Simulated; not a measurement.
Input

```yaml
crystal:
  lattice:
    - [-2.2964660965, 2.6637506252, 1.3622088616]
    - [2.6637506252, -2.2964660965, 1.3622088616]
    - [2.548820626, 2.548820626, -0.6895265747]
  atoms:
    - { symbol: Pt, position: [0.0134122132, 0.9865877868, 1.0] }
    - { symbol: Pt, position: [0.7365877868, 0.2634122132, 0.5] }
hamiltonian:
  xc: blyp
  pseudopotentials:
    kind: paw
    paw:
      Pt: "pseudopotentials/Pt.paw"
basis:
  ecutwfc: 420
  fft_grid_basis: typed
kpoints:
  mp_grid: { grid: [20, 20, 14], shift: [0, 0, 0] }
magnetization:
  spin_polarized: false
scf:
  occupations: { method: fermi_dirac, width: 0.1 }
```

Output

```
Engine: dft, x86_64-unknown-linux-gnu
Pseudopotentials: kind: paw
Pseudopotential: Pt, paw, valence charge 18, recommended cutoff 420 eV (normal) 
Functional definition: BLYP
  parameter beta = 0.0042
  parameter a = 0.04918
  parameter b = 0.132
  parameter c = 0.2533
  parameter d = 0.349
  exchange = b88_x(beta = beta)
  correlation = lyp_c(a = a, b = b, c = c, d = d)
Crystal: 2 atoms, lattice volume = 35.700 Å³
Basis set: ecut = 420 eV, 683 PW (Γ), exchange–correlation on 54×54×50 points (8 copies of the dense FFT grid, shifted against one another)
Bands: 22, of which v1, the nominal top of the filled ones, is band 18 counted from 1 (17 counted from 0)
Symmetry: 4 space group operations
Space group: C2/c (ITA 15), of the structure as read, at distance tolerance 3.3e-5 Å
k-points: 1482 of 5600
Non-local potential: Pt, projectors of the file, l = 0: 3, l = 1: 2, l = 2: 2, l = 3: 1
PAW form: soft (Blöchl's): semilocal exchange-correlation on the pseudo side does not see the compensation charge
PAW frozen core: Pt, regenerated for the run's functional, and the local potential with it (the file was generated under x = pbe(κ = 0.804, μ = 0.2195149727645171), c = pbe(β = 0.06672455060314922))
PAW one-centre angular grid: Pt, 590 points (default); XC on 64 Gauss nodes
Initial density: superposition of atomic densities (neutral atoms: chi_scale 0, normalization atom), corrected by the library's trained network
Initial wavefunctions: pseudopotential atomic-orbital guess
Functional: x = b88, c = lyp
SCF iter   1: F=—  HF=-25098.089250 eV  |F-HF|=—  |Δ(HF+E_count)|=         —  Δρ=1.14e-2  dr2=3.60e-2  ethr=1.77e-3  ⟨swp⟩=5.0  Hψ=123771  notcnv=0
SCF iter   2: F=—  HF=-25098.087002 eV  |F-HF|=—  |Δ(HF+E_count)|=   2.25e-3  Δρ=6.62e-3  dr2=1.25e-2  ethr=1.00e-4  ⟨swp⟩=1.0  Hψ=44460  notcnv=0
SCF iter   3: F=—  HF=-25098.085454 eV  |F-HF|=—  |Δ(HF+E_count)|=   1.55e-3  Δρ=1.16e-3  dr2=3.95e-4  ethr=3.48e-5  ⟨swp⟩=2.0  Hψ=45061  notcnv=0
SCF iter   4: F=—  HF=-25098.085547 eV  |F-HF|=—  |Δ(HF+E_count)|=   9.31e-5  Δρ=2.46e-4  dr2=2.03e-5  ethr=1.10e-6  ⟨swp⟩=2.5  Hψ=44511  notcnv=0
SCF iter   5: F=—  HF=-25098.085558 eV  |F-HF|=—  |Δ(HF+E_count)|=   1.13e-5  Δρ=6.12e-5  dr2=1.12e-6  ethr=5.63e-8  ⟨swp⟩=2.0  Hψ=46251  notcnv=0
SCF iter   6: F=-25098.085559 eV  HF=-25098.085559 eV  |F-HF|=2.80e-8  |Δ(HF+E_count)|=   5.76e-7  Δρ=1.37e-5  dr2=6.06e-8  ethr=2.78e-10  ⟨swp⟩=3.0  Hψ=79681  notcnv=0
SCF 1 converged in 6 iterations: F = -25098.085559 eV  dr2 = 6.06e-8
SCF converged after 6 iterations
Free energy (F): -25098.085559 eV
Harris-Foulkes:  -25098.085559 eV  (|F-HF|=2.80e-8)
Internal energy: -25098.002767 eV  (E = F + TS)
E sigma→0 (E₀):  -25098.044163 eV
Entropy (-TS):   -0.082792 eV (-41.396 meV/atom)
Fermi energy:    19.260211 eV
--- Per-component energies (eV) ---
  E_band       = -390.378969
  E_kinetic    = 1273.414839
  E_local      = -3476.078881  (includes V_loc(G=0)·N_el)
  E_nonlocal   = 396.698311
  E_hartree    = 1291.520525
  E_xc         = -514.938923
  E_vxc        = -593.305229  (∫ρ·V_xc dr)
  E_paw        = -18967.766616  (= ΣΔE_a)
  E_vpaw       = -574.143963  (= ΣTr[D̂ρ^β])
  E_aug_tail   = 0.000359  (compensation charges beyond the density's cutoff)
  E_ewald      = -5101.131306
  E_core_change = 0.278925  (= ΣΔE_core)
  E_smearing   = -0.082792  (= −TS)
  E_closure    = -0.000000  (closes the sum)
  Σ components = -25098.085559   (vs F -25098.085559, Δ=0.00e0)
```

Cost: the run behind this (2 atoms in its input) took 17 s (wall time) on 2 threads (processor not recorded). The program was a development build.
